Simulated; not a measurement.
Trial structure of CaMg₂Te₂, not yet relaxed:

```yaml
crystal:
  lattice:
    - [4.66426, 0.00000, 0.00000]
    - [-0.61073, 4.99854, 0.00000]
    - [-0.02102, -2.06376, 5.57236]
  atoms:
    - { symbol: Ca, position: [0.29170, 0.37500, 0.37500] }
    - { symbol: Mg, position: [0.94644, 0.30740, 0.78864] }
    - { symbol: Mg, position: [0.31492, 0.72662, 0.04587] }
    - { symbol: Te, position: [0.68798, 0.78376, 0.75540] }
    - { symbol: Te, position: [0.83631, 0.89046, 0.35415] }
```

Level of theory: DFT PBE, scalar-relativistic, plane waves, PAW. Settings: cutoff 420 eV, Γ-centred mesh 4×4×4 on the computed 5-atom cell, Gaussian smearing of 0.10 eV; no spin polarisation.

Formation energies are uncorrected and refer to the elements' standard structures at the same level.

Problem. What does a single point on this coarse mesh give?

Solution. The pressure is 14.6 GPa (the mean over three directions, positive in compression), the largest force is 3.68 eV/Å, and the energy is +0.08 eV/atom against the elements. The shortest distance is 2.52 Å.

Problem. Is it a good guess?

Solution. A rough one: relaxing gains about 0.91 eV/atom in 33 ionic steps and ends at −0.831 eV/atom on the finer mesh. The symmetry goes from P1 (No. 1) to Imm2 (No. 44). The volume per atom grows by 19.2 %, from 26.0 to 31.0 Å³. The shortest distance goes from 2.52 Å (Mg–Te) to 2.86 Å (Mg–Te). Conventional cell: a = 4.303 Å, b = 10.473 Å, c = 6.874 Å. Ca is surrounded by 4 Te at 3.28 Å, 4 Mg at 3.64 Å, 2 Te at 3.80 Å, 2 Mg at 3.86 Å and 2 Ca at 4.30 Å; around Mg lie 3 Te at 2.86–2.88 Å, 1 Mg at 2.96 Å, 2 Ca at 3.64 Å and 1 Ca at 3.86 Å; Te is surrounded by 3 Mg at 2.86–2.88 Å, 2 Ca at 3.28 Å and 1 Ca at 3.80 Å.

The last run used an 8×8×8 mesh for its 5-atom cell and Gaussian smearing of 0.02 eV. These runs have no spin–orbit coupling, which can matter for Te. The reference form of Te is held partly by dispersion forces, which this level lacks. The relaxation can't lower the symmetry of the start, and the grade says only how near the guess is to its own end. Symmetry constrained the relaxation, so the result can be a saddle point.

Wall times with 5 atoms in the input, where recorded: PBE single point, 16 s; PBE cell relaxation (2 runs), 3.9 to 9.1 min each. They ran on one thread of Arm Neoverse V1. Launch command: `dft run input.yaml --threads 1 --pin off --max-ram 2560MiB --backend cpu --events-out ev --progress --plain --runs-dir out`. The times give a sense of scale, and aren't a controlled comparison. The hosts were shared with other jobs. The program was a development build.
